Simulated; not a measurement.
**Hf3Mo: from a trial structure to a relaxed crystal**

Computed with DFT r2SCAN, scalar-relativistic, plane waves, PAW. Cutoff 500 eV, Γ-centred k mesh, Gaussian smearing, no spin polarisation in the final step.

This is the end of a relaxation of cell and atoms.

```
CELL_PARAMETERS angstrom
0.00000 3.41617 3.41617
3.41617 0.00000 3.41617
3.41617 3.41617 0.00000
ATOMIC_POSITIONS crystal
Hf 0.50000 0.50000 0.50000
Hf 0.25000 0.25000 0.25000
Hf 0.75000 0.75000 0.75000
Mo 0.00000 0.00000 0.00000
```

Formation energies are uncorrected and refer to the elements' standard structures at the same level.

Problem. What space group does it have?

Solution. Fm-3m (No. 225). Conventional cell: a = 6.832 Å. Hf on Wyckoff site b (1 atom of the primitive cell) has 8 Hf at 2.96 Å and 6 Mo at 3.42 Å; Hf on Wyckoff site c (2 atoms of the primitive cell) has 4 Hf at 2.96 Å, 4 Mo at 2.96 Å and 6 Hf at 3.42 Å; Mo has 8 Hf at 2.96 Å and 6 Hf at 3.42 Å.

Problem. What is its formation energy per atom?

Solution. 0.15 eV/atom.

Problem. Is it a metal?

Solution. Yes, bands cross the Fermi level on the 12×12×12 mesh.

The final run used a 12×12×12 mesh on its 4-atom cell and 0.10 eV smearing. For metals, differences of a few meV/atom aren't resolved. Spin–orbit coupling is left out. The cell came from a trial start, so Hf3Mo may not exist in this structure.

Cost: 3 runs of about 1.7 core-minutes in all, on Intel Xeon 6975P-C (Granite Rapids) (shared hosts).